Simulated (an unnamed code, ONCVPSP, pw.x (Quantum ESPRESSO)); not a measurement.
## Equation-of-state test of one ONCV potential (Ni (Z = 28))

* Element: nickel
* Generator: ONCVPSP 4.0.1
* Type: optimised norm-conserving Vanderbilt (ONCV)
* Functional: PBEsol
* Relativity: scalar-relativistic
* Frozen core: [Ar]
* Valence charge: 10
* Reference configuration: 3d8 4s2
* Partial waves: 4s: rc 2.00 bohr, ncon 5, nbas 8, qcut 3.8 1/bohr, 2 projectors, debl 1.7 Ha; p scattering state at 0.38 Ha: rc 2.10 bohr, ncon 4, nbas 8, qcut 4.3 1/bohr, 2 projectors, debl 1.7 Ha; 3d: rc 1.45 bohr, ncon 4, nbas 9, qcut 9.5 1/bohr, 1 projector
* Local potential: polynomial inside 1.10 bohr (lpopt 5, dvloc0 3 Ha)
* Core correction: Teter function, fcfact 2.25, rcfact 1.3

Crystal test: fcc Ni in pw.x 7.5, no spin, 16³ k-points, Fermi–Dirac smearing 0.01 Ry, cutoffs 130/520 Ry. The reference is all-electron LAPW (unnamed code) with the same functional, mesh and smearing; V0 and B0 come from Birch–Murnaghan fits to the pressures at five volumes. Errors are pseudo minus all-electron; Δ is the rms difference of the E(V) curves that follow from these fits, minima aligned, over ±6 % about the mean V0. Mesh and smearing are coarse, so the numbers serve the comparison and aren't converged zero-temperature values; the lattice is a test structure that the element need not adopt. Spin polarisation and strong correlation are left out, which matters for this element.

All-electron: a0 = 3.462 Å (V0 = 10.37 Å³/atom), B0 = 230.4 GPa.

**Question.** How far does the potential miss the all-electron equation of state?

**Answer.** mean pressure error (GPa): +0.69; a0 (Å): 3.465; a0 error (%): +0.10; B0 error (%): +0.6; Δ (meV/atom): 1.6. The generator flags a localised state at positive energy (s at 29 eV).

| V (Å³/atom) | P all-electron (GPa) | P pseudo (GPa) |
| --- | --- | --- |
| 9.887 | 12.41 | 13.36 |
| 10.147 | 5.34 | 6.12 |
| 10.407 | -0.77 | -0.07 |
| 10.667 | -6.04 | -5.47 |
| 10.927 | -10.59 | -10.13 |

**Question.** At the middle volume, how do free energy and pressure move when the wave cutoff is lowered (ecutrho kept at four times it)?

**Answer.**

```json
{"cutoff (Ry)": "58", "shift of F (meV/atom)": "+13486.4", "shift of P (GPa)": "-1068.88"}
{"cutoff (Ry)": "78", "shift of F (meV/atom)": "+427.2", "shift of P (GPa)": "-77.33"}
{"cutoff (Ry)": "104", "shift of F (meV/atom)": "+7.6", "shift of P (GPa)": "-0.40"}
```

Input at the middle volume:

```
&control
  calculation='scf', prefix='x', pseudo_dir='./', outdir='./tmp', tstress=.true., disk_io='low'
/
&system
  ibrav=0, nat=1, ntyp=1, ecutwfc=130, ecutrho=520, nbnd=12,
  occupations='smearing', smearing='fd', degauss=0.01
/
&electrons
  conv_thr=1e-09, mixing_beta=0.4, electron_maxstep=70
/
ATOMIC_SPECIES
Ni 1.0 Ni.UPF
CELL_PARAMETERS angstrom
  0.00000000 1.73286682 1.73286682
  1.73286682 0.00000000 1.73286682
  1.73286682 1.73286682 0.00000000
ATOMIC_POSITIONS crystal
Ni 0.0000 0.0000 0.0000
K_POINTS automatic
16 16 16 0 0 0
```

```bash
pw.x < Ni.scf.in > Ni.scf.out
```

Lines of the output:

```
Message from routine setup:
     using ibrav=0 with symmetry is DISCOURAGED, use correct ibrav instead
     lattice parameter (alat)  =       4.6310  a.u.
     unit-cell volume          =      70.2299 (a.u.)^3
     number of electrons       =        10.00
     number of Kohn-Sham states=           12
     kinetic-energy cutoff     =     130.0000  Ry
     charge density cutoff     =     520.0000  Ry
     scf convergence threshold =      1.0E-09
     Exchange-correlation= PBESOL
     number of k points=   145  Fermi-Dirac smearing, width (Ry)=  0.0100
     iteration #  1     ecut=   130.00 Ry     beta= 0.40
     c_bands:  1 eigenvalues not converged
     total energy              =     -78.25805976 Ry
     estimated scf accuracy    <       0.00137479 Ry
     iteration #  2     ecut=   130.00 Ry     beta= 0.40
     total energy              =     -78.25813010 Ry
     estimated scf accuracy    <       0.00043085 Ry
     iteration #  3     ecut=   130.00 Ry     beta= 0.40
     total energy              =     -78.25814742 Ry
     estimated scf accuracy    <       0.00013753 Ry
     iteration #  4     ecut=   130.00 Ry     beta= 0.40
     total energy              =     -78.25815156 Ry
     estimated scf accuracy    <       0.00000013 Ry
     iteration #  5     ecut=   130.00 Ry     beta= 0.40
     total energy              =     -78.25815163 Ry
     estimated scf accuracy    <       0.00000003 Ry
     iteration #  6     ecut=   130.00 Ry     beta= 0.40
     the Fermi energy is    14.6629 ev
!    total energy              =     -78.25815163 Ry
     estimated scf accuracy    <          1.6E-10 Ry
     smearing contrib. (-TS)   =      -0.01014745 Ry
     The total energy is F=E-TS. E is the sum of the following terms:
     one-electron contribution =      -4.72457366 Ry
     hartree contribution      =      15.89911167 Ry
     xc contribution           =     -19.41703176 Ry
     ewald contribution        =     -70.00551043 Ry
     convergence has been achieved in   6 iterations
          total   stress  (Ry/bohr**3)                   (kbar)     P=       -0.75
```

The run at the middle volume (145 k-points, 6 iterations) took about 58 s on one core of a shared host (Intel(R) Xeon(R) Processor @ 2.60GHz, 24 threads, 31 GiB, load 13).
